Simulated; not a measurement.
Gradients around a point defect in SnS with Se replacing S

Defect: Se replacing S, neutral cell, 54 atoms; a supercell of SnS (rock salt type, Fm-3m) built from an entry of the Crystallography Open Database (COD), with the ions relaxed around the defect (PBE).

```xyz
54
Lattice="0.0000 8.7000 8.7000 8.7000 0.0000 8.7000 8.7000 8.7000 0.0000" Properties=species:S:1:pos:R:3 pbc="T T T"
Sn    2.9012    2.9012    2.9012
Sn    5.7988    5.7988    2.9012
Sn    8.7000    8.7000    2.9562
Sn    5.7988    2.9012    5.7988
Sn    8.7000    5.7975    5.7975
Sn   11.6025    8.7000    5.7975
Sn    8.7000    2.9562    8.7000
Sn   11.6025    5.7975    8.7000
Sn   14.4438    8.7000    8.7000
Sn    2.9012    5.7988    5.7988
Sn    5.7975    8.7000    5.7975
Sn    8.7000   11.6025    5.7975
Sn    5.7975    5.7975    8.7000
Sn    8.7000    8.7000    8.7000
Sn   11.6025   11.6025    8.7000
Sn    8.7000    5.7975   11.6025
Sn   11.6025    8.7000   11.6025
Sn   14.4988   11.6012   11.6012
Sn    2.9562    8.7000    8.7000
Sn    5.7975   11.6025    8.7000
Sn    8.7000   14.4438    8.7000
Sn    5.7975    8.7000   11.6025
Sn    8.7000   11.6025   11.6025
Sn   11.6012   14.4988   11.6012
Sn    8.7000    8.7000   14.4438
Sn   11.6012   11.6012   14.4988
Sn   14.4988   14.4988   14.4988
Se    0.0000    0.0000    0.0000
S     2.9047    2.9047    0.0000
S     5.7953    5.7953    0.0000
S     2.9047    0.0000    2.9047
S     5.7992    2.9008    2.9008
S     8.7000    5.7953    2.9047
S     5.7953    0.0000    5.7953
S     8.7000    2.9047    5.7953
S    11.6008    5.7992    5.7992
S     0.0000    2.9047    2.9047
S     2.9008    5.7992    2.9008
S     5.7953    8.7000    2.9047
S     2.9008    2.9008    5.7992
S     5.7992    5.7992    5.7992
S     8.7000    8.7000    5.8220
S     5.7953    2.9047    8.7000
S     8.7000    5.8220    8.7000
S    11.5780    8.7000    8.7000
S     0.0000    5.7953    5.7953
S     2.9047    8.7000    5.7953
S     5.7992   11.6008    5.7992
S     2.9047    5.7953    8.7000
S     5.8220    8.7000    8.7000
S     8.7000   11.5780    8.7000
S     5.7992    5.7992   11.6008
S     8.7000    8.7000   11.5780
S    11.6008   11.6008   11.6008
```

Sites (sets of like atoms) are named by element and the number of their first atom in this list.

The defect sits at fractional position (0.0000, 0.0000, 0.0000).

Level of theory: DFT, r2SCAN, plane waves and PAW, scalar-relativistic, 500 eV cutoff, Γ-centred 2×2×2 k-points, Fermi–Dirac smearing 0.01 eV.

V_zz is the principal component of the electric field gradient with the largest magnitude, η = (V_xx − V_yy)/V_zz and C_Q = eQV_zz/h.

Moments used: Q(33S) = -69.40 mb. A dash for C_Q marks nuclei without such a moment.

(1) What gradients do the nuclei at and around the defect feel?

Answers

(1) The run is not spin-polarised.

| site | atoms alike | distance (Å) | to the next image (Å) | V_zz (10²¹ V/m²) | η | C_Q (MHz) |
| --- | --- | --- | --- | --- | --- | --- |
| Se | 1 | 0.00 | 12.30 | 0.00 | – | – |
| Sn3 | 6 | 2.96 | 10.43 | -2.44 | 0.00 | – |
| S29 | 12 | 4.11 | 8.20 | 0.41 | 0.73 | -0.692 |
| Sn1 | 8 | 5.03 | 8.70 | 0.026 | 0.00 | – |
| S42 | 6 | 5.82 | 9.16 | 0.36 | 0.00 | -0.610 |
| Sn5 | 12 | 6.48 | 6.48 | 0.10 | 0.92 | – |
| S32 | 8 | 7.10 | 7.10 | -0.033 | 0.00 | 0.056 |
| Sn14 | 1 | 8.70 | 8.70 | 0.00 | – | – |

In the pure host every site is cubic and has no gradient, so all of these come from the defect and its images; values under about 0.05 can also be noise of the relaxation.

The impurity has 6 Sn at 2.96 Å.

The defect repeats with the cell of 54 atoms, so it feels its images. Sn5, S32 and Sn14 lie about as near to a second image as to the first, so V_zz and η there (zeros too) aren't those beside a lone defect. The relaxation keeps the site symmetry m-3m of the start, so the impurity can't leave its site; a start off the site could end lower. Without spin–orbit coupling (the program notes it for Sn) the gradients can shift by some per cent, and by up to a factor of two as the program warns. With these PAW files V_zz is typically within 2 to 3 % of all-electron values, but misses above 10 % occur on Sn. With a gap of 0.6 eV on this mesh, small gradients can still move by 0.1 × 10²¹ V/m² or more as the k-mesh gets denser. Where η is near 1 the sign of V_zz means little.

Cost: the run behind this (54 atoms in its input) took 42 s on 4 threads of Intel Xeon 6975P-C (Granite Rapids), with a peak memory of 6.3 GiB. Launch command: `dft run input.yaml --threads 4 --pin off --max-ram 8192MiB --backend cpu --events-out ev --progress --plain --runs-dir out`. The machine was shared with other jobs. The program was a development build.
